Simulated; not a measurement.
Structures of K$_{2}$Si$_{2}$Ag: which is lowest?

Plane-wave DFT with scalar-relativistic PAW potentials, cutoff 420 eV, Γ-centred meshes chosen by cell and gap, Gaussian smearing with energies taken to zero width. Every cell was relaxed (cell and atoms) in a run of its own, within the symmetry of its start. Functional: PBE.

Relaxed structures (starts from databases or built by putting these elements on another compound's sites):
A. I4/mmm, 5 atoms in the computed cell, a = 4.726 Å, c = 13.536 Å; sites (symmetry × multiplicity) K -4m2 × 4, Si 4mm × 4, Ag 4/mmm × 2; start: built
B. P-3m1, 5 atoms in the computed cell, a = 4.318 Å, c = 10.432 Å; sites (symmetry × multiplicity) K 3m. × 2, Si 3m. × 2, Ag -3m. × 1; start: built

Task: Rank them by energy. Could pressure change the order?

Result:
| structure | group | E − E(lowest) (meV/atom) | V (Å³/atom) | gap on mesh (eV) |
| --- | --- | --- | --- | --- |
| B | P-3m1 | 0.0 | 33.68 | 0.00 |
| A | I4/mmm | 427 | 30.23 | 0.00 |

B is lowest, 427 meV/atom under A. A is denser by 3.46 Å³/atom, so pressure favours it: ΔE/ΔV, with ΔE in eV and 1 eV/Å³ = 160.2 GPa, gives about 20 GPa for equal enthalpy if both cells were rigid; at such pressures compression changes ΔV much, so this is a scale only. Other structures may lie lower than all of these, and vibrations aren't counted.

Time and hardware: of two timed runs behind this (PBE cell relaxation; inputs of 5 atoms), the shorter took 86 s of wall time and the longer 2 min, on one thread of Arm Neoverse V2. Launch command: `dft run input.yaml --threads 1 --pin off --max-ram 2560MiB --backend cpu --events-out ev --progress --plain --runs-dir out`. The hosts were shared with other jobs. The program was a development build.
